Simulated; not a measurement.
Method: DFT PBE, scalar-relativistic, plane waves, PAW. Settings: cutoff 420 eV, Γ-centred meshes spaced at most about 0.3 Å⁻¹ (2π included), Gaussian smearing. No spin polarisation.

All energies are static (0 K, no zero-point motion).

Task: Which of these relaxed structures of ZnCd₂SeS₂ is the lowest in energy?
A.

```
CELL_PARAMETERS angstrom
6.17637 -3.59485 0.00000
6.17637 3.59485 0.00000
0.00000 0.00000 6.77889
ATOMIC_POSITIONS crystal
Zn 0.82663 0.17337 0.98944
Zn 0.17337 0.82663 0.48944
Cd 0.16711 0.49719 0.00721
Cd 0.49719 0.16711 0.50721
Cd 0.50281 0.83290 0.00721
Cd 0.83290 0.50281 0.50721
Se 0.14916 0.85084 0.85679
Se 0.85084 0.14916 0.35679
S 0.51454 0.16792 0.88617
S 0.83208 0.48546 0.88617
S 0.16792 0.51454 0.38617
S 0.48546 0.83208 0.38617
```

B.

```
CELL_PARAMETERS angstrom
-2.05994 2.05994 8.85852
2.05994 -2.05994 8.85852
2.05994 2.05994 -8.85852
ATOMIC_POSITIONS crystal
Zn 0.00000 0.00000 0.00000
Cd 0.34402 0.34402 0.00000
Cd 0.65599 0.65599 0.00000
Se 0.25000 0.75000 0.50000
S 0.56987 0.06987 0.50000
S 0.93013 0.43013 0.50000
```

C.

```
CELL_PARAMETERS angstrom
4.12720 0.00000 0.00000
-2.06360 3.57426 0.00000
0.00000 0.00000 10.23494
ATOMIC_POSITIONS crystal
Zn 0.00000 0.00000 0.00094
Cd 0.33333 0.66667 0.31853
Cd 0.66667 0.33333 0.68611
Se 0.33333 0.66667 0.57851
S 0.66667 0.33333 0.93554
S 0.00000 0.00000 0.23037
```

Result: A. The next of these, B, lies 10 meV/atom higher. Forms: A Cmc2_1; B I-4m2; C P3m1. Counting S or Se atoms around Cd and Zn (for each partner element, those within 1.25 times its shortest distance or 1.15 times the sum of covalent radii, where it is the nearest in units of that sum or under 1.3): A has Zn 4, Cd 4; B has Zn 4, Cd 4; C has Zn 4, Cd 4. All come from invented guesses.

Cells relaxed within their symmetry can be saddle points. Some structure types and database cells were kept out of the candidates from the start, so a known form may be missing.
